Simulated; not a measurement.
Two states of Tl₄SeS₂

```
S Tl Se
1.0
     6.42827   -0.01618   -0.05828
    -3.22814    5.57367   -0.08555
    -0.07613   -0.17299    8.70092
S Tl Se
2 4 1
Direct
  0.33221 0.65860 0.25089
  0.67371 0.33630 0.75063
  0.99751 0.00243 0.00015
  0.00284 0.99683 0.50428
  0.67646 0.33003 0.24713
  0.33020 0.66069 0.74525
  0.51238 0.07675 0.52945
```

Single point with PBE. Cutoff 420 eV, PAW datasets, 3×3×2 (shifted by 0.5, 0, 0.5 steps) k mesh, methfessel-paxton filling (width 0.1701 eV). The cell carries a charge of +2 e on a uniform background.

State A: S1 up (collinear spin). State B: no moments (collinear spin).

Task: Compare the two self-consistent states.

Result: State A is lower by 22.1 meV an atom at zero smearing; in free energy at this smearing B lies +21.0 meV an atom from A.

```tsv
state	free energy (meV/atom)	largest moment in a small sphere (μB)	net moment (μB/cell)	gap on mesh (eV)	pressure (GPa)	largest force (eV/Å)
A	0.0	0.95	1.39	metal	n/a	1.66
B	21.0	0.00	0.00	metal	n/a	1.64
```

Origin: a cell with a point defect, so it need not be a known compound. Caveats: the k mesh is coarse if the cell is a metal; atoms or cell far from equilibrium; charged cell with a uniform background; wide smearing; the input typed no starting moments.

Timing: of two timed runs behind this (inputs of 7 atoms), the shorter needed 22 s of wall time and the longer 42 s, on one thread (processor not recorded). The program was a development build.
